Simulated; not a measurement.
## V2Te6Mo (P-3m1)

All numbers below come from DFT PBE, scalar-relativistic, plane waves, PAW.

Plane waves to 420 eV, a k mesh through Γ of 12×12×2 on the computed 9-atom cell and Gaussian smearing (0.10 eV); collinear spin from starting moments 0.9 0.9 0.0 0.0 0.0 0.0 0.0 0.0 0.0 μB.

The structure is relaxed at this level of theory with its symmetry kept, and needn't be the ground state of this composition.

```
CELL_PARAMETERS angstrom
3.57600 0.00000 0.00000
-1.78800 3.09690 0.00000
0.00000 0.00000 22.54744
ATOMIC_POSITIONS crystal
V 0.00000 0.00000 0.66478
V 0.00000 0.00000 0.33522
Te 0.66667 0.33333 0.91895
Te 0.66667 0.33333 0.25797
Te 0.66667 0.33333 0.58755
Te 0.33333 0.66667 0.74203
Te 0.33333 0.66667 0.08106
Te 0.33333 0.66667 0.41245
Mo 0.00000 0.00000 0.00000
```

(1) Formation energy from the elements' standard states (uncorrected)?

(2) Kohn–Sham band gap?

(3) Density of states at the Fermi level?

(4) Orbital (Löwdin) character within 0.5 eV of the Fermi level?

(5) Bader charge by site (e)?

(6) Total moment?

(7) Moment by site (μB)?

Spin-orbit coupling is left out, which matters for the bands of heavy elements. Moments started parallel, and an antiferromagnetic order may lie lower. The cell holds layers, chains or molecules and no dispersion correction was added, so their binding is poorly described.

Only this magnetic start was tried.

## Answers

(1) -0.234 eV/atom.

(2) none (metal).

(3) 3.8 states/eV per cell.

(4) V 3d 56 %, Te 5p 23 %, Mo 4d 18 %.

(5) V (2 in the cell) 1.03, Te (2 in the cell) -0.31, Te (2 in the cell) -0.52, Te (2 in the cell) -0.51, Mo (1 in the cell) 0.65.

(6) 1.68 μB per cell.

(7) V1 0.86, V2 0.86, Te4 -0.05, Te5 -0.05, Te6 -0.05, Te8 -0.05.

The cell was found from a structure generator's guess, not taken from experiment. Löwdin shares on free-atom orbitals overweight diffuse shells.

Of two of the runs behind this (inputs of 9 atoms), the shorter took 69 s of wall time and the longer 1.9 min, on 4 threads of Arm Neoverse V2. Among them: PBE cell relaxation, 69 s. Launch command: `dft run input.yaml --threads 4 --pin off --max-ram 8192MiB --backend cpu --events-out ev --progress --plain --runs-dir out`. The hosts were shared, and the program was a development build.
